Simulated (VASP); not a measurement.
A VASP 6.6.1 single-point calculation on GeSe

INCAR

```
TIME = 8
PREC = Accurate
NELM = 82
EDIFF = 1E-7
LREAL = .FALSE.
LCHARG = .FALSE.
ALGO = Damped
SIGMA = 0.02
ISMEAR = -1
LASPH = .TRUE.
LWAVE = .FALSE.
ENCUT = 520
NBANDS = 17
GGA = PE
NSW = 0
IBRION = -1
ISIF = 2
```

KPOINTS

```
KPOINTS created by Atomic Simulation Environment
0
Gamma
8 8 8
0 0 0
```

POSCAR

```
Ge Se
 1.0000000000000000
    -0.0000000000000000    2.8108905654226368    2.8108905654226368
     2.8108905654226368    0.0000000000000000    2.8108905654226368
     2.8108905654226368    2.8108905654226368   -0.0000000000000000
 Ge  Se
   1   1
Cartesian
 -0.0000000000000000 -0.0000000000000000  0.0000000000000000
  2.8108905654226368  2.8108905654226368  2.8108905654226368
```

The recommended PBE PAW datasets give the neutral cell 20 valence electrons.

Command

```
mpirun -np 1 vasp_std
```

OSZICAR

```
N       E                     dE             d eps       ncg     rms           ort
DAV:   1     0.168355274717E+03    0.16836E+03   -0.88714E+03   493   0.276E+03
DAV:   2     0.440434371715E+02   -0.12431E+03   -0.11980E+03   493   0.449E+02
DAV:   3     0.267321399266E+01   -0.41370E+02   -0.39917E+02   493   0.175E+02
DAV:   4    -0.709651129457E+01   -0.97697E+01   -0.96590E+01   493   0.943E+01
DAV:   5    -0.838207296229E+01   -0.12856E+01   -0.12742E+01   493   0.326E+01
SDA:   6    -0.820536934129E+01    0.17670E+00   -0.46066E+01   493   0.576E+00   0.000E+00
DMP:   7     0.243860906222E+02    0.32591E+02   -0.96655E+03   493   0.118E+03  -0.725E+01
DMP:   8     0.193784544459E+04    0.19135E+04   -0.92160E+05   493   0.115E+05  -0.154E+02
DMP:   9     0.756264731449E+03   -0.11816E+04   -0.78903E+05   493   0.981E+04  -0.159E+03
DMP:  10     0.826059196622E+03    0.69794E+02   -0.34009E+05   493   0.422E+04  -0.104E+03
...
DMP:  74     0.401429012484E+03   -0.11340E+03   -0.58086E+03   493   0.637E+02  -0.267E+02
DMP:  75     0.512612310183E+03    0.11118E+03   -0.52560E+02   493   0.640E+01  -0.503E+00
DMP:  76     0.400943140592E+03   -0.11167E+03   -0.47800E+03   493   0.500E+02  -0.293E+02
DMP:  77     0.504218667606E+03    0.10328E+03   -0.40168E+02   493   0.452E+01  -0.150E+01
DMP:  78     0.400487263183E+03   -0.10373E+03   -0.68527E+03   493   0.784E+02  -0.217E+02
DMP:  79     0.499493769065E+03    0.99007E+02   -0.34308E+02   493   0.379E+01  -0.149E+01
DMP:  80     0.406384351255E+03   -0.93109E+02   -0.81329E+03   493   0.929E+02  -0.263E+02
DMP:  81     0.496740794004E+03    0.90356E+02   -0.39100E+02   493   0.430E+01  -0.175E+01
DMP:  82     0.470339277043E+03   -0.26402E+02   -0.53219E+03   493   0.618E+02  -0.142E+02
   1 F= 0.47033928E+03 E0= 0.47033928E+03  d E =0.000000E+00
```

Standard output (part)

```
POSCAR found type information on POSCAR GeSe
 POSCAR found :  2 types and       2 ions
 LDA part: xc-table for (Slater+PW92), standard interpolation
 POSCAR, INCAR and KPOINTS ok, starting setup
 WAVECAR not read
 entering main loop
 final diagonalization occupied
|     The electronic self-consistency was not achieved in the given           |
|     number of steps (NELM). The forces and other quantities evaluated       |
|     might not be reliable so examine the results carefully. If you find     |
|     spurious results, we suggest increasing NELM, if you were close to      |
|     convergence or switching to a different ALGO or adjusting the           |
|     density mixing parameters otherwise.                                    |
```

It didn't converge.

Task: Find the fault in these files.

Result: Damping step far too long. It didn't converge.

Timing: the VASP run behind this (2 atoms in its input) lasted 66 s of wall time on one MPI rank of Intel Xeon Platinum 8488C. The host was shared with other jobs.
